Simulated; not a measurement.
A relaxed cell of SiBi2Te5 is given with its symmetry left out. The cell was found from a structure generator's guess, not taken from experiment.

All numbers below come from DFT PBE, scalar-relativistic, plane waves, PAW. Cutoff 420 eV, Γ-centred mesh, Gaussian smearing, no spin polarisation.

```yaml
crystal:
  lattice:
    - [4.02742, -4.55774, 0.00000]
    - [4.02742, 4.55774, 0.00000]
    - [0.00000, 0.00000, 8.52601]
  atoms:
    - { symbol: Si, position: [0.00000, 0.00000, 0.00000] }
    - { symbol: Bi, position: [0.67622, 0.32378, 0.00000] }
    - { symbol: Bi, position: [0.32378, 0.67622, 0.00000] }
    - { symbol: Te, position: [0.74838, 0.74838, 0.22725] }
    - { symbol: Te, position: [0.25162, 0.25162, 0.22725] }
    - { symbol: Te, position: [0.25162, 0.25162, 0.77275] }
    - { symbol: Te, position: [0.74838, 0.74838, 0.77275] }
    - { symbol: Te, position: [0.50000, 0.50000, 0.50000] }
```

Energies over the elements count from the elements' standard structures at the same level, with no fitted energy shifts.

Task: Find its symmetry and describe it.

Result: Cmmm (No. 65). Conventional cell: a = 8.055 Å, b = 9.115 Å, c = 8.526 Å. Around Si lie 4 Te at 2.80 Å and 2 Bi at 2.95 Å; Bi is surrounded by 1 Si at 2.95 Å, 1 Bi at 3.21 Å and 4 Te at 3.22 Å; around Te on a site of symmetry m lie 1 Si at 2.80 Å, 1 Te at 3.07 Å and 2 Bi at 3.22 Å; around Te on a site of symmetry mmm lie 4 Te at 3.07 Å.

Task: How far does it lie from the elements in energy?

Result: +0.20 eV/atom. A positive value: parting into the elements would lower its energy.

Task: Is it a metal?

Result: Yes, bands cross the Fermi level on the 6×6×4 mesh.

The last run used a 6×6×4 mesh (in the run's order of axes) for its 8-atom cell and Gaussian smearing of 0.10 eV. Spin–orbit coupling, which can matter for Bi and Te, is left out. The reference form of Te is held partly by dispersion forces, which this level lacks. A structure relaxed within its symmetry needn't be a true minimum. Another cell of the same search, in I4mm, lies 122 meV/atom lower, so this cell isn't the stable form at this level.

Timing: 3 of the runs behind this (PBE cell relaxation; inputs of 8 atoms) took 2.8 to 5.4 min of wall time each, on one thread of AMD EPYC 7R43 (Zen 3). Launch command: `dft run input.yaml --threads 1 --pin off --max-ram 2560MiB --backend cpu --events-out ev --progress --plain --runs-dir out`. The hosts were shared, so the times are rough. The program was a development build.
